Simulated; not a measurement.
The calculation used DFT PBE, scalar-relativistic, plane waves, PAW. Cutoff 420 eV, Γ-centred meshes of about 0.25 Å⁻¹ or finer for metals and 0.3 Å⁻¹ for insulators (2π included), Gaussian smearing. No spin polarisation.

These relaxed cells of Be3Te2Se all derive from the zinc-blende structure, more or less distorted, and differ in how Te and Se are arranged on its sites.

Cell 1.

Space group P3m1 (No. 156). a = 3.899 Å, b = 3.899 Å, c = 9.536 Å, α = 90.00°, β = 90.00°, γ = 120.00°
```json
{"atom": "Be", "site": "1b", "symmetry": "3m.", "x": "0.3333", "y": "0.6667", "z": "0.5830"}
{"atom": "Be", "site": "1a", "symmetry": "3m.", "x": "0.0000", "y": "0.0000", "z": "0.2356"}
{"atom": "Be", "site": "1c", "symmetry": "3m.", "x": "0.6667", "y": "0.3333", "z": "0.9305"}
{"atom": "Te", "site": "1b", "symmetry": "3m.", "x": "0.3333", "y": "0.6667", "z": "0.3270"}
{"atom": "Te", "site": "1c", "symmetry": "3m.", "x": "0.6667", "y": "0.3333", "z": "0.6731"}
{"atom": "Se", "site": "1a", "symmetry": "3m.", "x": "0.0000", "y": "0.0000", "z": "0.0007"}
```

Cell 2.

Space group I-4m2 (No. 119). a = 3.898 Å, b = 3.898 Å, c = 16.484 Å, α = 90.00°, β = 90.00°, γ = 90.00°
```csv
atom,site,symmetry,x,y,z
Be,2c,-4m2,0.0000,0.5000,0.2500
Be,4f,2mm.,0.5000,0.0000,0.0746
Te,4e,2mm.,0.5000,0.5000,0.1625
Se,2a,-4m2,0.0000,0.0000,0.0000
```

Cell 3.

Space group Imm2 (No. 44). a = 3.897 Å, b = 11.679 Å, c = 5.496 Å, α = 90.00°, β = 90.00°, γ = 90.00°
```csv
atom,site,symmetry,x,y,z
Be,4d,m..,0.5000,0.3433,0.2630
Be,2b,mm2,0.5000,0.0000,0.2250
Te,4d,m..,0.5000,0.1650,0.4995
Se,2a,mm2,0.0000,0.0000,0.0000
```

Task: Which ordering is lowest in energy, and how far above it lie the others?

Result: Cell 3 (Imm2) is lowest; cell 2 (I-4m2) lies 7 meV/atom higher and cell 1 (P3m1) lies 13 meV/atom higher. Cell 3, 20.8 Å³/atom, gap 1.95 eV on its mesh: around Be on a site of symmetry m lie 1 Se at 2.25 Å and 3 Te at 2.43–2.45 Å; Be on a site of symmetry mm2 has 2 Se at 2.31 Å and 2 Te at 2.45 Å; Te is surrounded by 4 Be at 2.43–2.45 Å; around Se lie 4 Be at 2.25–2.31 Å. Cell 2, 20.9 Å³/atom, gap 2.04 eV on its mesh: Be on a site of symmetry -4m2 is surrounded by 4 Te at 2.42 Å; Be on a site of symmetry 2mm is surrounded by 2 Se at 2.30 Å and 2 Te at 2.43 Å; Te has 4 Be at 2.42–2.43 Å; Se has 4 Be at 2.30 Å. Cell 1, 20.9 Å³/atom, gap 1.88 eV on its mesh: Be on its first site is surrounded by 4 Te at 2.41–2.44 Å; Be on its second site has 1 Se at 2.24 Å and 3 Te at 2.41 Å; Te on its first site is surrounded by 4 Be at 2.41–2.44 Å; Se has 4 Be at 2.24–2.35 Å; 2 more sites not described.

Spin–orbit coupling, which can matter for Te, is left out. Kohn–Sham gaps at this level usually fall short of measured ones. The missing spin–orbit coupling can work the other way here. With atoms moved at random, cell 2 and cell 3 came back. Cell 1 had no clear such test and can be a saddle point. Other orderings may lie lower. Some structure types and database cells were kept out of the candidates from the start, so a known form may be missing.

Wall times, where recorded: PBE cell relaxation (3 runs, 6 atoms), 52 to 83 s each on one thread; PBE phonon run, 26 min on 3 threads. They ran on Intel Xeon 6975P-C (Granite Rapids). Launch command of the longest: `dft run input.yaml --threads 3 --pin off --max-ram 7680MiB --backend cpu --events-out ev --progress --plain --runs-dir out`. Each time covers all that its run computed. The hosts were shared, so the times are rough. The program was a development build.
